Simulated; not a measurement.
# ThSi₂ (fluorite structure)

Level of theory: DFT, PBE, scalar-relativistic, no spin polarisation; plane waves to 420 eV with PAW datasets, 10×10×10 k-mesh, Gaussian smearing of 0.05 eV; PAW files: the program's generated set soft_2.

```cif
data_structure
_symmetry_space_group_name_H-M 'P 1'
_symmetry_Int_Tables_number 1
_cell_length_a 4.8122
_cell_length_b 4.8122
_cell_length_c 4.8122
_cell_angle_alpha 60.000
_cell_angle_beta 60.000
_cell_angle_gamma 60.000
_cell_volume 78.80
loop_
_atom_site_label
_atom_site_type_symbol
_atom_site_fract_x
_atom_site_fract_y
_atom_site_fract_z
_atom_site_occupancy
Th1 Th 0.00000 0.00000 0.00000 1
Si1 Si 0.25000 0.25000 0.25000 1
Si2 Si 0.75000 0.75000 0.75000 1
```

The start was a prototype's sites filled with these elements. The Crystallography Open Database lists the compound in space group P6/mmm, so this is a trial structure.

The cell above was scaled in volume, its shape and atoms being fixed by the lattice's symmetry. Energies are counted from the cell above.

Cell and atoms are those of this level's equilibrium.

```tsv
V (Å³/atom)	ΔE (meV/atom)	P (GPa)
24.82	17.4	4.0
25.21	9.0	2.8
25.74	?	?
26.27	0.0	0.0
26.79	2.0	-1.2
27.32	7.8	-2.3
28.10	23.0	-3.8
28.89	45.0	-5.1
```

Question: Fill in the withheld row.

Answer: ΔE (meV/atom): 2.2, P (GPa): 1.3.

Question: What do the points give for the equilibrium volume, the bulk modulus and its pressure derivative (third-order Birch–Murnaghan)?

Answer: V0 = 26.27 Å³/atom, B0 = 64 GPa, B0′ = 3.6.

B0·V0 = 63.9 GPa × 26.27 Å³ = 10.47 eV/atom sets the scale: near the minimum ΔE ≈ ½ B0 V0 x², with x = V/V0 − 1, and a pressure of 0.6 GPa squeezes the volume by about 1 %. At the ends of the curve: x = −5.5 % predicts 15.9 meV/atom and the run gives 17.4; x = +10.0 % predicts 52.2 meV/atom and the run gives 45.0. The lopsidedness is anharmonic: atoms resist being pushed together more than being pulled apart.

For elements this heavy, spin–orbit coupling would shift levels and gaps; it isn't included here. The run is a metal.

Timing: 8 of the runs behind this (PBE single point; inputs of 3 atoms) needed 5.1 to 41 s of wall time each (median 6.2 s), on 2 threads (processor not recorded). The program was a development build.
